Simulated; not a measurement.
## A Si vacancy and a C vacancy, 3.15 Å apart on the ideal sites in 4H-SiC, 94 atoms, charge 0 (k site)

All numbers come from an electronic-structure code (PAW, plane waves, no spin–orbit coupling) at the single k point (¼, ¼, ¼) without its symmetry partners. The atoms were relaxed with PBEsol in a fixed cell; other functionals are single points on those atoms unless said otherwise. The valence top and gap of the host come from its small cell on a dense mesh, with the band extrema sought between the mesh points, lined up by the mean potential, PBEsol gap 2.12 eV, r²SCAN gap 2.60 eV.

Cell: a = 9.234 Å, b = 10.663 Å, c = 10.076 Å, α = 90.00°, β = 90.00°, γ = 90.00°.

Nearest atoms after relaxation, from the placed atom (for vacancies from the middle of the vacant sites): Si at 2.14 Å, Si at 2.14 Å, Si at 2.17 Å, C at 2.20 Å, C at 2.20 Å, C at 2.22 Å, Si at 3.45 Å, Si at 3.46 Å.

Chemical potentials μ are those of reference phases of the elements at zero temperature by the same functional (the usual solids, diamond for C, grey Sn, and the molecules H2, N2, O2, F2, Cl2, Br2 and S8).

| functional | E(defect) − E(host) − Σ nμ + q·E_VBM (eV) | monopole (eV) | alignment (eV) | formation energy at E_F = VBM (eV) | moment (μB) | wall time, shared host |
| --- | --- | --- | --- | --- | --- | --- |
| PBEsol | 10.18 | 0.00 | 0.00 | 10.18 | 0 (no spin) | 66 s on NVIDIA H100 (relaxation) |

Problem. Estimate the formation energy and moment that r²SCAN gives on these atoms.

Solution. 10.56 eV at E_F = VBM, moment 0 (no spin).

r²SCAN one-electron levels near the gap (the ten most localised at most), from the host's valence top:

| level (eV) | spin | filling | atoms sharing it | element of the atom with most weight |
| --- | --- | --- | --- | --- |
| -0.25 | both | 2.00 | 64.0 | spread |
| -0.07 | both | 2.00 | 15.2 | C |
| 0.32 | both | 2.00 | 10.6 | C |
| 0.57 | both | 2.00 | 10.8 | C |
| 1.01 | both | 0.00 | 15.4 | C |

The runs had no spin polarisation though PBEsol leaves holes or close levels at the Fermi level; a state of higher spin may be lower.

All elements are taken at their own reference at once; growth conditions shift these energies, within the limits that competing phases set.

One k point and a cell of this size can leave errors of several tenths of an eV in such numbers.
